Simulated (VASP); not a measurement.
# O: free atom by spin multiplicity

O, atom in box, 1 atom in the cell. PBE, fixed spin multiplicity; PAW potentials O (PBE set).

Vacuum (Å): 15.

## Input

INCAR.step1:
```
PREC = Accurate
ENCUT = 700
EDIFF = 1E-5
NELM = 70
ALGO = All
ISMEAR = 0
SIGMA = 0.002
LREAL = False
LASPH = True
LMAXMIX = 4
LORBIT = 11
LWAVE = False
LCHARG = False
GGA = PE
ISYM = 0
ISPIN = 2
NBANDS = 13
NUPDOWN = 0
MAGMOM = 0
```

INCAR.step2, as INCAR.step1 but for:
```
- NUPDOWN = 0
- MAGMOM = 0
+ NUPDOWN = 2
+ MAGMOM = 2
```

INCAR.step3 changes the same tags again: MAGMOM = 4; NUPDOWN = 4.

KPOINTS:
```
k-points
0
Gamma
  1 1 1
```

POSCAR:
```
O
1.0
   15.0000000000      0.0000000000      0.0000000000
    0.0000000000     15.3000000000      0.0000000000
    0.0000000000      0.0000000000     15.6000000000
O
1
Direct
    0.5000000000      0.5000000000      0.5000000000
```

Commands (each step's output is kept before the next begins):
```
cat potpaw_PBE.64/O/POTCAR > POTCAR
cp INCAR.step1 INCAR
mpirun -np 4 vasp_gam > vasp.out
rm WAVECAR CHG
cp INCAR.step2 INCAR
mpirun -np 4 vasp_gam > vasp.out
rm WAVECAR CHG
cp INCAR.step3 INCAR
mpirun -np 4 vasp_gam > vasp.out
```

## Result

- Unpaired electrons plus one, at the lowest energy: 3
- Energy of the lowest multiplicity (eV, against VASP's reference atom): -1.91

Energy by multiplicity:

| Unpaired electrons plus one | Energy (eV) | Whole occupations |
|---|---|---|
| 1 | 0.704 | yes |
| 3 | 0.000 | yes |
| 5 | 9.410 | yes |

Limits: A fixed number of unpaired electrons doesn't make a pure spin state.

VASP 6.6.1 took 908 s on 4 cores (Intel Xeon Platinum 8375C @ 2.90GHz (Ice Lake)), a shared host.
